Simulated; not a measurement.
Theory: DFT PBE, scalar-relativistic, plane waves, PAW. Settings: cutoff 420 eV, Γ-centred meshes spaced at most about 0.3 Å⁻¹, and about 0.25 Å⁻¹ or finer for metals (2π included), Gaussian smearing. No spin polarisation.

Each guess is relaxed in cell and atoms at zero pressure, on a coarse mesh first where it starts far from rest and then on a converged one. The steps can't lower the symmetry of the start, but it can rise. Energies are static (0 K, no zero-point motion).

Two unrelaxed guesses for Sc3C:

Guess 1.

```
CELL_PARAMETERS angstrom
3.19539 0.00000 0.00000
-1.59769 2.76729 0.00000
0.00000 0.00000 10.27993
ATOMIC_POSITIONS crystal
Sc 0.66667 0.33333 0.00000
Sc 0.00000 0.00000 0.74257
Sc 0.00000 0.00000 0.25743
C 0.66667 0.33333 0.50000
```

Guess 2.

```
CELL_PARAMETERS angstrom
0.00000 3.20002 3.20002
3.20002 0.00000 3.20002
3.20002 3.20002 0.00000
ATOMIC_POSITIONS crystal
Sc 0.25000 0.25000 0.25000
Sc 0.00000 0.00000 0.00000
Sc 0.75000 0.75000 0.75000
C 0.50000 0.50000 0.50000
```

Problem. Where do they end, and which end is lower?

Solution. Guess 1 ends lower, by 1.06 eV/atom. Guess 1: P-6m2 at 22.7 Å³/atom → P-6m2 at 19.4 Å³/atom; Guess 2: Fm-3m at 16.4 Å³/atom → Fm-3m (BiF3 (D0_3) type) at 16.7 Å³/atom. Counting Sc atoms around C (those within 1.25 times the shortest such distance or 1.15 times the sum of covalent radii; a plus sign parts nearer from farther groups), the end of guess 1 has C 6 and the end of guess 2 has C 8+6. End of guess 1. Conventional cell: a = 3.309 Å, c = 8.195 Å. Around Sc on a site of symmetry -6m2 lie 12 Sc at 3.31–3.38 Å; around Sc on a site of symmetry 3m lie 3 C at 2.32 Å, 1 Sc at 2.63 Å and 9 Sc at 3.31–3.38 Å; C has 6 Sc at 2.32 Å. End of guess 2. Conventional cell: a = 6.437 Å. Around Sc on a site of symmetry -43m lie 4 C at 2.79 Å, 4 Sc at 2.79 Å and 6 Sc at 3.22 Å; Sc on a site of symmetry m-3m has 8 Sc at 2.79 Å and 6 C at 3.22 Å; C is surrounded by 8 Sc at 2.79 Å and 6 Sc at 3.22 Å.

Ends held by symmetry can be saddle points.
